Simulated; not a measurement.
**How far is this Cd3HgTe4 from the hull?**

Theory: DFT PBE, scalar-relativistic, plane waves, PAW. All cells share a 420 eV cutoff and Γ-centred k meshes spaced at most about 0.3 Å⁻¹ (about 0.25 or finer for metals, 2π included). No spin polarisation.

Formation energies are uncorrected and refer to the elements' standard structures at the same level. The references include crystalline Hg.

These are static total energies at zero pressure. The k mesh leaves some 4 meV/atom of noise in the energy of each metallic cell. These runs have no spin–orbit coupling, which can matter for Hg and Te. The reference form of Te is held partly by dispersion forces, which this level lacks.

The competitors are the elements and 10 reference phases of this chemical system (from databases or known types, among them Cd2Hg, Cd3Hg, CdHg, CdHg2, CdHg3, CdHgTe2, CdTe, CdTe2), relaxed at the same level; other known phases may be missing.

The candidate was reached from: Cd and Hg ordered on zinc blende sites.

Space group I-42m (No. 121). a = 6.629 Å, b = 6.629 Å, c = 13.260 Å, α = 90.00°, β = 90.00°, γ = 90.00°
| atom | site | symmetry | x | y | z |
| --- | --- | --- | --- | --- | --- |
| Cd | 4d | -4.. | 0.0000 | 0.5000 | 0.2500 |
| Cd | 2a | -42m | 0.0000 | 0.0000 | 0.0000 |
| Hg | 2b | -42m | 0.5000 | 0.5000 | 0.0000 |
| Te | 8i | ..m | 0.2509 | 0.7491 | 0.3745 |

Task: Where does it stand against these competitors?

Result: Too close to call. Its formation energy is -0.389 eV/atom. The lowest competing mixture at this composition is this:

| phase | space group | source | share of atoms | ΔE_f (eV/atom) |
| --- | --- | --- | --- | --- |
| CdTe | F-43m (No. 216) | COD | 0.7500 | -0.464 |
| HgTe | F-43m (No. 216) | Materials Project | 0.2500 | -0.175 |

The mixture lies at -0.392 eV/atom, and the candidate lies level with it within the noise. The candidate matches no cell in the subsets of the Crystallography Open Database and the Materials Project at hand.
